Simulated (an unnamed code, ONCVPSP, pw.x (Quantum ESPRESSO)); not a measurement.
What a changed setting does to a pw.x run (sc Ta)

Potential: optimised norm-conserving Vanderbilt (ONCV), ONCVPSP 4.0.1.1 (patched build), PBE; core [Kr] 4d10 4f14, reference 5s2 5p6 5d3 6s1.5 6p0.5; waves: 5s+6s: rc 1.80 bohr, ncon 5, nbas 9, qcut 6.8 1/bohr, 2 projectors; 5p+6p: rc 2.10 bohr, ncon 4, nbas 8, qcut 7 1/bohr, 3 projectors, debl 0.8 Ha; 5d: rc 2.55 bohr, ncon 4, nbas 9, qcut 7.3 1/bohr, 2 projectors, debl 1.7 Ha; local part: polynomial inside 1.20 bohr (lpopt 3, dvloc0 -1 Ha); core correction: Teter function, fcfact 2.75, rcfact 1.8.

The reference run (k-mesh 12³, cutoffs 55/220 Ry, Fermi–Dirac 0.01 Ry, mixing_beta 0.4, conv_thr 1e-9, no spin) gives 0.46 GPa at 20.376 Å³/atom, where all-electron LAPW gives 1.79 GPa. This run, with its own iteration cap, changes degauss to 1e-05, a wrong or extreme entry chosen on purpose.

```
&control
  calculation='scf', prefix='x', pseudo_dir='./', outdir='./tmp', tstress=.true., disk_io='none'
/
&system
  ibrav=0, nat=1, ntyp=1, ecutwfc=55, ecutrho=220, nbnd=14,
  occupations='smearing', smearing='fd', degauss=1e-05
/
&electrons
  conv_thr=1e-09, mixing_beta=0.4, electron_maxstep=70
/
ATOMIC_SPECIES
Ta 1.0 Ta.UPF
CELL_PARAMETERS angstrom
  2.73132247 0.00000000 0.00000000
  0.00000000 2.73132247 0.00000000
  0.00000000 0.00000000 2.73132247
ATOMIC_POSITIONS crystal
Ta 0.0000 0.0000 0.0000
K_POINTS automatic
12 12 12 0 0 0
```

```bash
pw.x < Ta.scf.in > Ta.scf.out
```

How does the run end?

It converges in 7 iterations; the free energy moves by +24.1 meV/atom and the pressure by -0.17 GPa. With next to no smearing the run approaches the zero-width result on this mesh, which converges more slowly with k-points.

```
Message from routine setup:
     using ibrav=0 with symmetry is DISCOURAGED, use correct ibrav instead
     lattice parameter (alat)  =       5.1615  a.u.
     unit-cell volume          =     137.5041 (a.u.)^3
     number of electrons       =        13.00
     number of Kohn-Sham states=           14
     kinetic-energy cutoff     =      55.0000  Ry
     charge density cutoff     =     220.0000  Ry
     scf convergence threshold =      1.0E-09
     Exchange-correlation= PBE
     number of k points=    84  Fermi-Dirac smearing, width (Ry)=  0.0000
     iteration #  1     ecut=    55.00 Ry     beta= 0.40
     total energy              =    -131.68140682 Ry
     estimated scf accuracy    <       0.02494037 Ry
     iteration #  2     ecut=    55.00 Ry     beta= 0.40
     total energy              =    -131.68207917 Ry
     estimated scf accuracy    <       0.00451378 Ry
     iteration #  3     ecut=    55.00 Ry     beta= 0.40
     total energy              =    -131.68244812 Ry
     estimated scf accuracy    <       0.00044484 Ry
     iteration #  4     ecut=    55.00 Ry     beta= 0.40
     total energy              =    -131.68246232 Ry
     estimated scf accuracy    <       0.00000287 Ry
     iteration #  5     ecut=    55.00 Ry     beta= 0.40
     total energy              =    -131.68246332 Ry
     estimated scf accuracy    <       0.00000028 Ry
     iteration #  6     ecut=    55.00 Ry     beta= 0.40
     total energy              =    -131.68246334 Ry
     estimated scf accuracy    <       0.00000001 Ry
     iteration #  7     ecut=    55.00 Ry     beta= 0.40
     the Fermi energy is    15.8136 ev
!    total energy              =    -131.68246335 Ry
     estimated scf accuracy    <          3.9E-10 Ry
     smearing contrib. (-TS)   =      -0.00000006 Ry
     The total energy is F=E-TS. E is the sum of the following terms:
     one-electron contribution =     -25.19986683 Ry
     hartree contribution      =      18.06523314 Ry
     xc contribution           =     -31.64696998 Ry
     ewald contribution        =     -92.90085961 Ry
     convergence has been achieved in   7 iterations
          total   stress  (Ry/bohr**3)                   (kbar)     P=        2.86
     Message from routine punch:
     Nothing written, as per user request (disk_io='none')
```

The run took about 15 s on one core of a shared host (Neoverse-N1, 64 threads, 124 GiB, load 58).

Quantum ESPRESSO was version 7.5.
